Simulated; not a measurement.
**CsCl-type ZrOs**

**The experiment.** The Crystallography Open Database holds a cell as deposited of cubic ZrOs (space group Pm-3m), temperature not stated (1959): a = 3.263 Å, 17.37 Å³/atom.

Method: PBEsol, scalar-relativistic; no spin polarisation; PAW, 420 eV, 10×10×10 k-mesh, Gaussian smearing of 0.05 eV; PAW files: the program's generated set soft_2.

```xyz
2
Lattice="3.2461 0.0000 0.0000 0.0000 3.2461 0.0000 0.0000 0.0000 3.2461" Properties=species:S:1:pos:R:3 pbc="T T T"
Zr    0.0000    0.0000    0.0000
Os    1.6231    1.6231    1.6231
```

The start was a prototype's sites filled with these elements; the Crystallography Open Database holds the compound in this structure.

The cell above was scaled in volume, its shape and atoms being fixed by the lattice's symmetry. Energies are counted from the cell above.

Cell and atoms are those of this level's equilibrium.

```
V (Å³/atom)  ΔE (meV/atom)  P (GPa)
      16.42           21.0     10.1
      16.76            5.1      4.8
      17.10            0.0      0.0
      17.44            4.7     -4.3
      17.79           18.2     -8.2
```

What do the points give for the equilibrium volume, the bulk modulus and its pressure derivative (third-order Birch–Murnaghan)?

V0 = 17.10 Å³/atom, B0 = 228 GPa, B0′ isn't fixed: the energies give 4.7, and a fit of the pressures differs by over 0.35.

B0·V0 = 228.5 GPa × 17.10 Å³ = 24.39 eV/atom sets the scale: near the minimum ΔE ≈ ½ B0 V0 x², with x = V/V0 − 1, and a pressure of 2.3 GPa squeezes the volume by about 1 %. At the ends of the curve: x = −4.0 % predicts 19.5 meV/atom and the run gives 21.0; x = +4.0 % predicts 19.6 meV/atom and the run gives 18.2. Compression costs more and expansion less than the parabola says, since the crystal stiffens as it shrinks; B0′ measures that.

**Against experiment.** PBEsol gives 3.246 Å and 17.10 Å³/atom, −1.5 % in volume (−0.5 % in length) from the database's cell. PBEsol was built to cure PBE's overestimate of volumes, and the static lattice lacks thermal expansion. Spin–orbit coupling, left out, also moves the volume of such heavy elements' compounds.

No spin–orbit coupling, a notable omission for heavy elements. The run is a metal.

Run times: 5 of the runs behind this (PBEsol single point; inputs of 2 atoms) took 1.2 to 4.2 s of wall time each (median 1.2 s), on 4 threads of Arm Neoverse N1. Launch command: `dft run input.yaml --threads 4 --pin off --max-ram 4096MiB --backend cpu --events-out ev --progress --plain --runs-dir out`. The hosts were shared with other jobs. The program was a development build.
